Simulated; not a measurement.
The elements of this relaxed trial crystal are hidden behind letters.

```
lattice vectors (Å)
   4.5641   -2.0953    0.0000
   4.5641    2.0953    0.0000
  -4.4822    0.0000    4.9078
fractional positions
X 0.0000 0.0000 0.0000
Z 0.1879 0.1879 0.5986
Z 0.8121 0.8121 0.4014
Q 0.5000 0.5000 0.0000
Q 0.6982 0.6982 0.6136
Q 0.3018 0.3018 0.3864
Q 0.9064 0.9064 0.1945
Q 0.0936 0.0936 0.8055
```

Level of theory: DFT PBE, scalar-relativistic, plane waves, PAW. The final run on the 8-atom cell used 420 eV, a Γ-centred 10×10×6 mesh, 0.10 eV smearing and no spin polarisation.

```
Space group                                : C2/m (No. 12)
Conventional cell                          : a = 9.128 Å, b = 4.191 Å, c = 6.647 Å, β = 132.4°
Volume per atom                            : 11.73 Å³
Density                                    : 7.90 g/cm³
Energy over the elements                   : −2.32 eV/atom
Gap on the 10×10×6 mesh of the 8-atom cell : 0 eV (a metal)
```

Energies are uncorrected and count from the elements' standard states at the same level.

**Question.** X is a d-block element of period 6, Z is a d-block element of period 5 and Q is a p-block element of period 2. Which elements are they?

**Answer.** X = Ta, Z = Nb, Q = O, so the formula is TaNb2O5. Density times volume gives a mean mass of 7.90 × 11.73/1.6605 = 55.8 u per atom, and this set has 55.8 u. Ta has 2 O at 1.97 Å, 4 O at 2.10–2.15 Å and 6 Nb at 3.06–3.09 Å; around Nb lie 6 O at 2.06–2.25 Å, 1 Nb at 2.72 Å, 3 Ta at 3.06–3.09 Å and 2 Nb at 3.07 Å; O on a site of symmetry 2/m is surrounded by 2 Ta at 2.10 Å and 2 Nb at 2.23 Å; 2 more sites not described. Other sets within the hints have nearly the same mass, so mass alone doesn't settle it; this one was computed.

Spin–orbit coupling, which can matter for Ta, is left out. An odd number of electrons in the primitive cell allows no gap without spin; a larger cell or a magnetic state could open one. A later test with randomly moved atoms led to a structure 14 meV/atom lower, so this end is a saddle point or a shallow minimum. Another cell of the same search, in Cm, lies 14 meV/atom lower, so this cell isn't the stable form at this level.

Wall-clock times with 8 atoms in the input, where recorded: PBE single point (2 runs), 37 to 40 s each; PBE cell relaxation (4 runs), 24 s to 5.7 min each. They ran on one thread of Intel Xeon at 2.7 GHz. Launch command: `dft run input.yaml --threads 1 --pin off --max-ram 2560MiB --backend cpu --events-out ev --progress --plain --runs-dir out`. Each time covers all that its run computed. The hosts were shared, and the program was a development build.
